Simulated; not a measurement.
**CuS: reading a single point**

```
Cu S
1.0
     1.59428    2.76137    0.00000
    -1.59428    2.76137    0.00000
     0.00000    0.00000    6.20425
Cu S
2 2
Direct
  0.00000 0.00000 0.00000
  0.00000 0.00000 0.50000
  0.33330 0.33340 0.25000
  0.66660 0.66670 0.75000
```

Level: r2SCAN, no spin polarisation; 500 eV; 12×12×6 Γ-centred mesh; fermi-dirac occupations (width 0.1 eV); the program, fixed geometry.

(1) Is there a gap?

(2) How is the charge shared?

(3) Is it stable against the elements?

(4) Are the atoms at rest?

(5) Describe some of the short contacts.

(6) What does the stress say?

Origin: a known structure type with other elements, at an estimated volume, so it need not be a known compound. Caveats: many states at the Fermi level without spin polarisation, so a magnetic state may lie lower.

Results:

(1) It is a metal, with about 3.5 states/eV a cell as the mean within 0.25 eV of the Fermi level, mostly S p (57 %) and Cu d (36 %).

(2) Bader charges in e: Cu +0.71, S -0.71. In the mean Cu gives up most and S takes most.

(3) 0.02 eV an atom against the elements' usual phases (free molecules for gases, crystals otherwise, with no correction for O₂ or N₂), too near zero to call. Relaxing would lower it.

(4) The forces vanish by the symmetry of the sites.

(5) Cu–S at 2.41 Å: least valence density 0.41 e/Å³ and ELF 0.22 there. These are pseudo-fields; inside the PAW spheres they differ from the all-electron ones.

(6) The pressure is 9.1 GPa (compression positive), so with the atoms held at these fractions the cell would first expand. The principal stresses -0.8, 14.1, 14.1 GPa differ, so its shape would change too.

Cost: the run behind this (4 atoms in its input) took 38 s of wall time on one thread (processor not recorded). The program was a development build.
